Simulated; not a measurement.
# Run on NbC

System: NbC (rock salt type, first atom moved by 0.06 Å along [111]), 2 atoms in the cell.

Input (lattice in Å, positions in fractions of it; a bare `kind: paw` takes the build's default datasets)
```yaml
crystal:
  lattice:
    - [0.0, 2.245, 2.245]
    - [2.245, 0.0, 2.245]
    - [2.245, 2.245, 0.0]
  atoms:
    - { symbol: Nb, position: [0.0077151484, 0.0077151484, 0.0077151484] }
    - { symbol: C, position: [0.5, 0.5, 0.5] }
kpoints:
  mp_grid: { grid: [4, 4, 4] }
hamiltonian:
  xc: hse06
  pseudopotentials: { kind: paw }
scf:
  occupations: { method: fermi_dirac, width: 0.1 }
output:
  forces: true
  stress: true
  eigenvalues: true
basis:
  ecutwfc: 380
```

All numbers below come from HSE06, plane waves, PAW datasets (generated soft set 1) (development build).

Output, in brief

| Item | Value |
| --- | --- |
| Pressure | -5.98 GPa |
| Largest force | 0.338 eV/Å on Nb1 and C2 |
| Smearing term TS | 16.6 meV/atom |
| Valence electrons | 17 |
| Irreducible k-points | 13 |
| CPU time | roughly 16 core-seconds on a shared host |

```json
{"atom": "Nb1", "Fx (eV/Å)": "-0.195", "Fy (eV/Å)": "-0.195", "Fz (eV/Å)": "-0.195"}
{"atom": "C2", "Fx (eV/Å)": "0.195", "Fy (eV/Å)": "0.195", "Fz (eV/Å)": "0.195"}
```

Stress tensor in GPa, compression positive:
```
-5.98 -0.65 -0.65
-0.65 -5.98 -0.65
-0.65 -0.65 -5.98
```

The stress includes the program's correction for the finite plane-wave basis.

The k-mesh is coarse, so these values belong to this mesh and can lie far from the converged ones. The cutoff lies below the one recommended for these datasets.
